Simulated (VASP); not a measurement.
Si12H: work function with PBE

The system is Si12H, a slab with vacuum.

```
Si H
1.0
     3.86690    0.00000    0.00000
    -1.93345    3.34883    0.00000
     0.00000    0.00000   36.93994
Si H
12 1
Direct
  0.00000 0.00000 0.29670
  0.66667 0.33333 0.31738
  0.66667 0.33333 0.38148
  0.33333 0.66667 0.40297
  0.33333 0.66667 0.46711
  0.00000 0.00000 0.48847
  0.00000 0.00000 0.55264
  0.66667 0.33333 0.57397
  0.66667 0.33333 0.63831
  0.33333 0.66667 0.65927
  0.33333 0.66667 0.72388
  0.00000 0.00000 0.74082
  0.00000 0.00000 0.25597
```

The cell was built by a generator and needn't be a form met in nature.

| Quantity | Value |
| --- | --- |
| Program | VASP 6.6.1 |
| Task | work function |
| Functional | PBE |
| Potentials or basis | VASP PAW PBE potentials, release 64 (Si, H) |
| Cutoff | 520 eV |
| k mesh | 10 × 10 × 1 |
| Occupations | gaussian, width 0.05 eV |
| Spin | no spin polarisation |
| Dipole correction | yes |
| Further INCAR settings | ALGO = Normal; EDIFF = 1e-06 |

The largest force is 0.016 eV/Å and the band gap on the k mesh is none (metal or under the smearing width). The work function of the upper face is 4.60 eV. The work function of the lower face is 4.37 eV.

Forces in eV/Å, atoms in the order of the input:
```
Si   0.000  0.000  0.015
Si   0.000  0.000  0.007
Si   0.000  0.000  0.006
Si   0.000  0.000 -0.016
Si   0.000  0.000 -0.010
Si   0.000  0.000  0.000
Si   0.000  0.000 -0.006
Si   0.000  0.000 -0.002
Si   0.000  0.000 -0.004
Si   0.000  0.000 -0.002
Si   0.000  0.000 -0.002
Si   0.000  0.000  0.006
H    0.000  0.000  0.009
```

Levels at points of the mesh, in eV from the Fermi level:
| k point | band 22 | band 23 | band 24 | band 25 | band 26 | band 27 |
| --- | --- | --- | --- | --- | --- | --- |
| (0.00, 0.00, 0.00) | -0.56 | -0.36 | -0.36 | 0.42 | 1.24 | 1.39 |
| (0.50, 0.00, 0.00) | -1.91 | -1.83 | -1.55 | -0.21 | 0.55 | 0.73 |

Wall time 2.7 min on 4 MPI ranks on Intel(R) Xeon(R) Platinum 8488C (Sapphire Rapids), with other jobs on the host, peak memory 0.63 GiB a rank.
